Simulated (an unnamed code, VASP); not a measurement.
## Two plane-wave programs on RbBr

```
Rb Br
1.0
     3.80927    0.00000    0.00000
     0.00000    3.80927    0.00000
     0.00000    0.00000    3.80927
Rb Br
1 1
Direct
  0.00000 0.00000 0.00000
  0.50000 0.50000 0.50000
```

The cell was built by a generator and needn't be a form met in nature.

Alike in both runs: task single point; functional r2SCAN; k mesh 5 × 5 × 5; occupations gaussian, width 0.0902 eV; no spin polarisation.

|  | VASP | unnamed code |
| --- | --- | --- |
| version | VASP 6.6.1 | unnamed code |
| potentials or method | VASP PAW PBE potentials, release 64 (Rb_sv, Br) | PAW plane waves |
| plane-wave cutoff (eV) | 520 | 500 |
| valence electrons in the cell | 16 | 16 |

```csv
,VASP,unnamed code,unnamed code less VASP
gap on the k mesh at the Fermi level (eV),5.77,5.77,+0.002
pressure (GPa),7.7,7.6,-0.09
```

With one functional, cell and mesh, what is left measures potentials, basis and numerics.

Caveats: the PAW data sets were made with another functional, which shifts forces and pressure a little (VASP); an odd mesh through Γ misses points on the zone boundary, where band edges often lie. r2SCAN opens gaps a little over a GGA but as a rule still falls short of measured ones.
